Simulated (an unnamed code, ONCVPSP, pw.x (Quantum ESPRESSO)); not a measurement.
## Equation-of-state test of one ONCV potential (tungsten (W))

* Element: tungsten
* Generator: ONCVPSP 4.0.1.1 (patched build)
* Type: optimised norm-conserving Vanderbilt (ONCV)
* Functional: PBEsol
* Relativity: scalar-relativistic
* Frozen core: [Xe] 4f14
* Valence charge: 6
* Reference configuration: 5d4 6s2
* Partial waves: 6s: rc 2.25 bohr, ncon 4, nbas 8, qcut 2.4 1/bohr, 2 projectors, debl 2.2 Ha; p scattering state at 0.02 Ha: rc 2.80 bohr, ncon 4, nbas 9, qcut 2.9 1/bohr, 2 projectors, debl 0.4 Ha; 5d: rc 2.70 bohr, ncon 4, nbas 9, qcut 6.3 1/bohr, 2 projectors, debl 0.6 Ha
* Local potential: polynomial inside 1.60 bohr (lpopt 3, dvloc0 0 Ha)
* Core correction: none

In the p channel the program set the typed energies aside and used 0.050, 0.450 Ha.

Atomic tests: cutoffs needed: 12 Ha and 14 Ha (the cutoffs (Ha) at which the residual kinetic energy of the hardest occupied pseudo-wave falls to 1 and 0.1 mHa per electron) The cutoffs count occupied waves only; projector 2 of the s channel, the hardest unoccupied one, needs 42 Ha at the loose tolerance.; ghost test: no bound ghost flagged; GHOST(+) flagged for s at 9.2 eV, p at 15.8 eV; configuration tests: 3 of 4 tests not solved or not reliable.

Crystal test: diamond W in pw.x 7.5, no spin, 8³ k-points, Fermi–Dirac smearing 0.01 Ry, cutoffs 35/140 Ry. The reference is all-electron LAPW (unnamed code) with the same functional, mesh and smearing; V0 and B0 come from Birch–Murnaghan fits to the pressures at five volumes. Errors are pseudo minus all-electron; Δ is the rms difference of the E(V) curves that follow from these fits, minima aligned, over ±6 % about the mean V0. Mesh and smearing are coarse, so the numbers serve the comparison and aren't converged zero-temperature values; the lattice is a test structure that the element need not adopt.

All-electron: a0 = 5.760 Å (V0 = 23.89 Å³/atom), B0 = 129.0 GPa.

Q: How far does the potential miss the all-electron equation of state?

A: mean pressure error (GPa): -6.04. The pressure does not cross zero within the volumes sampled, so no fit is given. The largest radius (2.80 bohr) exceeds half the bond length (2.36 bohr), so the spheres overlap, which is one possible source of error among others. This is a poor potential for the solid. The generator flags a localised state at positive energy (s at 9 eV, p at 16 eV). Atomic configuration tests: 3 of 4 tests not solved or not reliable.

```tsv
V (Å³/atom)	P all-electron (GPa)	P pseudo (GPa)
22.719	7.14	-0.56
23.317	3.29	-3.46
23.915	-0.12	-6.06
24.513	-3.15	-8.37
25.111	-5.84	-10.44
```

Q: At the middle volume, how do free energy and pressure move when the wave cutoff is lowered (ecutrho kept at four times it)?

A:

| cutoff (Ry) | shift of F (meV/atom) | shift of P (GPa) |
| --- | --- | --- |
| 16 | +2598.6 | -54.50 |
| 21 | +371.8 | -13.85 |
| 28 | +15.2 | -1.01 |

The run at the middle volume (29 k-points, 10 iterations) took about 12 s on one core of a shared host (Neoverse-N1, 64 threads, 124 GiB, load 62).
